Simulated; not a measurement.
A relaxation computed with an electronic-structure code, from input to last step.

```yaml
crystal:
  lattice:
    - [3.5504549385, 0.0, 0.0]
    - [-1.7752274692, 3.0747841718, 0.0]
    - [0.0, 0.0, 5.6859311458]
  atoms:
    - { symbol: Ge, position: [0.3333333333, 0.6666666667, 0.0] }
    - { symbol: Ge, position: [0.6666666667, 0.3333333333, 0.5] }
    - { symbol: Rh, position: [0.3333333333, 0.6666666667, 0.3821] }
    - { symbol: Rh, position: [0.6666666667, 0.3333333333, 0.8821] }
basis:
  ecutwfc: 420
kpoints:
  mp_grid: { grid: [6, 6, 4] }
hamiltonian:
  xc: pbe
scf:
  occupations: { method: gaussian, width: 0.1 }
  lower_state_search: "off"
output:
  forces: true
  stress: true
  eigenvalues: true
relax:
  adjacent_minimum: "off"
  f_tol: 0.04
  max_steps: 70
  cell: { stress_tol: 0.4 }
```

```bash
dft run input.yaml --threads 1 --pin off --max-ram 2560MiB --backend cpu --events-out ev --progress --plain --runs-dir out
```

Theory: DFT PBE, scalar-relativistic, plane waves, PAW.

Of 16 frames 10 are shown, positions in Å and forces in eV/Å; the SCF threshold varies from step to step. Steps run on the plane waves of an earlier cell, with a Pulay correction in the pressure. The basis is chosen afresh for the last frame, the zero of the energies, and at times for earlier ones too; energy and pressure step there, also at an unchanged geometry. Here that happened at step 13 (-39 meV/atom, 3.3 GPa); the frames before carry an error of that size.

```xyz
4
Lattice="3.5505 0.0000 0.0000 -1.7752 3.0748 0.0000 0.0000 0.0000 5.6859" Properties=species:S:1:pos:R:3:forces:R:3 pbc="T T T" step=1 free_energy_over_end_meV_per_atom=964.12 pressure_GPa=62.71
Ge    0.0000    2.0499    0.0000    0.0000    0.0000   -0.0885
Ge    1.7752    1.0249    2.8430    0.0000    0.0000   -0.0885
Rh    0.0000    2.0499    2.1726    0.0000    0.0000    0.0885
Rh    1.7752    1.0249    5.0156    0.0000    0.0000    0.0885
4
Lattice="3.8822 0.0000 0.0000 -1.9411 3.3621 0.0000 0.0000 0.0000 6.0256" Properties=species:S:1:pos:R:3:forces:R:3 pbc="T T T" step=3 free_energy_over_end_meV_per_atom=186.03 pressure_GPa=6.86
Ge    0.0000    2.2414   -0.0215    0.0000    0.0000   -0.0596
Ge    1.9411    1.1207    2.9913    0.0000    0.0000   -0.0596
Rh    0.0000    2.2414    2.3239    0.0000    0.0000    0.0596
Rh    1.9411    1.1207    5.3367    0.0000    0.0000    0.0596
4
Lattice="4.0598 0.0000 0.0000 -2.0299 3.5159 0.0000 0.0000 0.0000 5.9464" Properties=species:S:1:pos:R:3:forces:R:3 pbc="T T T" step=4 free_energy_over_end_meV_per_atom=170.50 pressure_GPa=-4.32
Ge    0.0000    2.3439   -0.0627    0.0000    0.0000   -0.0199
Ge    2.0299    1.1720    2.9105    0.0000    0.0000   -0.0199
Rh    0.0000    2.3439    2.3349    0.0000    0.0000    0.0200
Rh    2.0299    1.1720    5.3081    0.0000    0.0000    0.0200
4
Lattice="4.0206 0.0000 0.0000 -2.0103 3.4819 0.0000 0.0000 0.0000 5.8315" Properties=species:S:1:pos:R:3:forces:R:3 pbc="T T T" step=6 free_energy_over_end_meV_per_atom=158.60 pressure_GPa=-0.12
Ge    0.0000    2.3213   -0.0755    0.0000    0.0000   -0.0210
Ge    2.0103    1.1606    2.8402    0.0000    0.0000   -0.0210
Rh    0.0000    2.3213    2.3037    0.0000    0.0000    0.0209
Rh    2.0103    1.1606    5.2195    0.0000    0.0000    0.0209
4
Lattice="4.1292 0.0000 0.0000 -2.0646 3.5760 0.0000 0.0000 0.0000 5.2787" Properties=species:S:1:pos:R:3:forces:R:3 pbc="T T T" step=8 free_energy_over_end_meV_per_atom=125.89 pressure_GPa=-0.90
Ge    0.0000    2.3840   -0.1723    0.0000    0.0000   -0.5823
Ge    2.0646    1.1920    2.4671    0.0000    0.0000   -0.5823
Rh    0.0000    2.3840    2.1893    0.0000    0.0000    0.5823
Rh    2.0646    1.1920    4.8287    0.0000    0.0000    0.5823
4
Lattice="4.1765 0.0000 0.0000 -2.0882 3.6169 0.0000 0.0000 0.0000 5.0013" Properties=species:S:1:pos:R:3:forces:R:3 pbc="T T T" step=9 free_energy_over_end_meV_per_atom=78.93 pressure_GPa=-0.17
Ge    0.0000    2.4113   -0.2214    0.0000    0.0000   -0.8733
Ge    2.0882    1.2056    2.2793    0.0000    0.0000   -0.8733
Rh    0.0000    2.4113    2.1324    0.0000    0.0000    0.8732
Rh    2.0882    1.2056    4.6330    0.0000    0.0000    0.8732
4
Lattice="4.1734 0.0000 0.0000 -2.0867 3.6143 0.0000 0.0000 0.0000 4.9489" Properties=species:S:1:pos:R:3:forces:R:3 pbc="T T T" step=11 free_energy_over_end_meV_per_atom=47.48 pressure_GPa=0.20
Ge    0.0000    2.4095   -0.2911    0.0000    0.0000   -0.0087
Ge    2.0867    1.2048    2.1834    0.0000    0.0000   -0.0087
Rh    0.0000    2.4095    2.1820    0.0000    0.0000    0.0087
Rh    2.0867    1.2048    4.6564    0.0000    0.0000    0.0087
4
Lattice="4.1730 0.0000 0.0000 -2.0865 3.6139 0.0000 0.0000 0.0000 4.9566" Properties=species:S:1:pos:R:3:forces:R:3 pbc="T T T" step=13 free_energy_over_end_meV_per_atom=8.79 pressure_GPa=3.32
Ge    0.0000    2.4093   -0.2922    0.0000    0.0000   -0.0005
Ge    2.0865    1.2046    2.1862    0.0000    0.0000   -0.0005
Rh    0.0000    2.4093    2.1861    0.0000    0.0000    0.0005
Rh    2.0865    1.2046    4.6644    0.0000    0.0000    0.0005
4
Lattice="4.2246 0.0000 0.0000 -2.1123 3.6586 0.0000 0.0000 0.0000 4.9412" Properties=species:S:1:pos:R:3:forces:R:3 pbc="T T T" step=14 free_energy_over_end_meV_per_atom=0.62 pressure_GPa=0.72
Ge    0.0000    2.4391   -0.2911    0.0000    0.0000   -0.0027
Ge    2.1123    1.2195    2.1795    0.0000    0.0000   -0.0027
Rh    0.0000    2.4391    2.1791    0.0000    0.0000    0.0027
Rh    2.1123    1.2195    4.6498    0.0000    0.0000    0.0027
4
Lattice="4.2405 0.0000 0.0000 -2.1203 3.6724 0.0000 0.0000 0.0000 4.9366" Properties=species:S:1:pos:R:3:forces:R:3 pbc="T T T" step=16 free_energy_over_end_meV_per_atom=0.00 pressure_GPa=-0.02
Ge    0.0000    2.4483   -0.2909    0.0000    0.0000   -0.0017
Ge    2.1203    1.2241    2.1774    0.0000    0.0000   -0.0017
Rh    0.0000    2.4483    2.1771    0.0000    0.0000    0.0017
Rh    2.1203    1.2241    4.6454    0.0000    0.0000    0.0017
```

The start puts this composition into another compound's structure type, which needn't suit it. At the end the space group is P6_3/mmc (tolerance 0.05 Å).

It took 84 s on 1 thread of Arm Neoverse V1, with other jobs on the host, peak memory 0.35 GiB.

The k mesh is coarse.